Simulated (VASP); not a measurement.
InGaAs2:

```
CELL_PARAMETERS angstrom
0.00000 5.86000 5.86000
5.86000 0.00000 5.86000
5.86000 5.86000 0.00000
ATOMIC_POSITIONS crystal
In 0.00000 0.00000 0.00000
In 0.00000 0.50000 0.00000
In 0.50000 0.00000 0.00000
In 0.50000 0.50000 0.50000
Ga 0.00000 0.00000 0.50000
Ga 0.00000 0.50000 0.50000
Ga 0.50000 0.00000 0.50000
Ga 0.50000 0.50000 0.00000
As 0.12500 0.12500 0.12500
As 0.12500 0.12500 0.62500
As 0.12500 0.62500 0.12500
As 0.12500 0.62500 0.62500
As 0.62500 0.12500 0.12500
As 0.62500 0.12500 0.62500
As 0.62500 0.62500 0.12500
As 0.62500 0.62500 0.62500
```

The cell comes from a database or a generator and needn't be the stable form of this composition.

* Program: VASP 6.6.1
* Task: relaxation of cell and atoms
* Functional: PBEsol
* Potentials or basis: VASP PAW PBE potentials, release 64 (In_d, Ga_d, As)
* Cutoff: 520 eV
* k mesh: 4 × 4 × 4
* Occupations: gaussian, width 0.03 eV
* Spin: no spin polarisation

At the start: pressure 1.4 GPa; volume 25.15 Å³/atom.

Problem. Where does the relaxation end?

Solution. Over 16 steps the energy falls by 35.4 meV/atom and the volume is 25.43 Å³/atom (+1.1 %); space group Ima2 (No. 46, to 0.05 Å).

The path:
```tsv
step	energy change (eV)	largest force (eV/Å)	pressure (GPa)	volume (Å³)
1	0.0000	1.3607	1.45	402.46
2	-0.4399	0.5332	-1.04	415.82
3	-0.4603	0.3643	-1.60	419.46
4	-0.5628	0.1178	0.07	406.60
5	-0.5630	0.1237	0.00	407.00
6	-0.5659	0.0473	-0.44	406.91
7	-0.5662	0.0442	0.01	406.83
8	-0.5663	0.0350	0.10	406.85
9	-0.5660	0.0224	-0.12	407.89
10	-0.5664	0.0247	-0.11	407.18
11	-0.5664	0.0278	0.00	407.09
12	-0.5664	0.0260	-0.03	407.13
13	-0.5665	0.0087	-0.04	406.98
14	-0.5665	0.0064	-0.01	406.99
15	-0.5666	0.0051	0.04	406.83
16	-0.5666	0.0039	0.01	406.87
```

Final structure:
```yaml
crystal:
  lattice:
    - [0.00313, 5.88587, 5.87219]
    - [5.88587, 0.00313, 5.87219]
    - [5.88901, 5.88901, 0.00000]
  atoms:
    - { symbol: In, position: [0.99997, 0.99997, 0.99896] }
    - { symbol: In, position: [0.00074, 0.50074, 0.99926] }
    - { symbol: In, position: [0.50074, 0.00074, 0.99926] }
    - { symbol: In, position: [0.49997, 0.49997, 0.50109] }
    - { symbol: Ga, position: [0.99986, 0.99986, 0.50037] }
    - { symbol: Ga, position: [0.00010, 0.50010, 0.49990] }
    - { symbol: Ga, position: [0.50010, 0.00010, 0.49990] }
    - { symbol: Ga, position: [0.49986, 0.49986, 0.99991] }
    - { symbol: As, position: [0.11964, 0.11964, 0.14077] }
    - { symbol: As, position: [0.12957, 0.12957, 0.61112] }
    - { symbol: As, position: [0.13492, 0.61520, 0.13484] }
    - { symbol: As, position: [0.11520, 0.63492, 0.61504] }
    - { symbol: As, position: [0.61520, 0.13492, 0.13484] }
    - { symbol: As, position: [0.63492, 0.11520, 0.61504] }
    - { symbol: As, position: [0.61964, 0.61964, 0.11995] }
    - { symbol: As, position: [0.62957, 0.62957, 0.62974] }
```

Caveat: the PAW data sets were made with another functional, which shifts forces and pressure a little.

The PBEsol cell relaxation behind this (16 atoms in its input) took 2 h (wall time) on one MPI rank of Intel Xeon 6975P-C (Granite Rapids). The command was `mpirun -np 1 vasp_std > vasp.out`. The host was shared with other jobs, which can slow a run.
